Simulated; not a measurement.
Level of theory: DFT PBE, scalar-relativistic, plane waves, PAW. Settings: cutoff 420 eV, Γ-centred meshes spaced at most about 0.3 Å⁻¹, and about 0.25 Å⁻¹ or finer for metals (2π included), Gaussian smearing. No spin polarisation.

These are static total energies at zero pressure.

Problem. Order these relaxed structures of Ta₂B₂C₃ by energy, lowest first, with the energy over the lowest of them.
1. Space group C2/m (No. 12), monoclinic, a = 8.132 Å, b = 2.875 Å, c = 6.382 Å, β = 106.4°. Around Ta lie 2 C at 2.10 Å, 3 C at 2.35–2.37 Å, 5 B at 2.48–2.63 Å, 1 C at 2.51 Å, 2 Ta at 2.88 Å and 1 Ta at 3.06 Å; B has 2 C at 1.57 Å, 1 B at 1.73 Å and 5 Ta at 2.48–2.63 Å; C on a site of symmetry 2/m has 4 Ta at 2.10 Å; C on a site of symmetry m has 2 B at 1.57 Å, 3 Ta at 2.35–2.37 Å and 1 Ta at 2.51 Å.
2. Space group C2/m (No. 12), monoclinic, a = 8.322 Å, b = 2.857 Å, c = 5.737 Å, β = 101.3°. Ta is surrounded by 6 C at 2.25–2.37 Å, 3 B at 2.35–2.38 Å and 2 Ta at 2.86 Å; B is surrounded by 3 C at 1.58–1.65 Å and 3 Ta at 2.35–2.38 Å; around C on a site of symmetry 2/m lie 2 B at 1.58 Å and 4 Ta at 2.28 Å; C on a site of symmetry m is surrounded by 2 B at 1.65 Å and 4 Ta at 2.25–2.37 Å.
3. Space group P-3m1 (No. 164), trigonal, a = 2.878 Å, c = 10.837 Å. Around Ta lie 3 C at 2.18 Å, 3 C at 2.47 Å, 3 B at 2.51 Å and 6 Ta at 2.88 Å; B is surrounded by 3 C at 1.66 Å and 3 Ta at 2.51 Å; around C on a site of symmetry 3m lie 3 B at 1.66 Å and 3 Ta at 2.47 Å; C on a site of symmetry -3m is surrounded by 6 Ta at 2.18 Å.

Solution. 3 (0 meV/atom), 1 (78 meV/atom), 2 (108 meV/atom). Counting C atoms around B and Ta (those within 1.25 times the shortest such distance or 1.15 times the sum of covalent radii, 1.27 where that leaves under three; a plus sign parts nearer from farther groups): cell 3 has Ta 3+3, B 3; cell 1 has Ta 2+4, B 2; cell 2 has Ta 6, B 3. Cell 1 holds B–B pairs (shortest 1.73 Å) (bonds between like non-metal atoms; other contacts aren't counted). All come from invented guesses.

For metals, differences of a few meV/atom aren't resolved. These runs have no spin–orbit coupling, which can matter for Ta. Cells relaxed within their symmetry can be saddle points. Some candidate types were left out of the draw beforehand, so a known form may be missing.
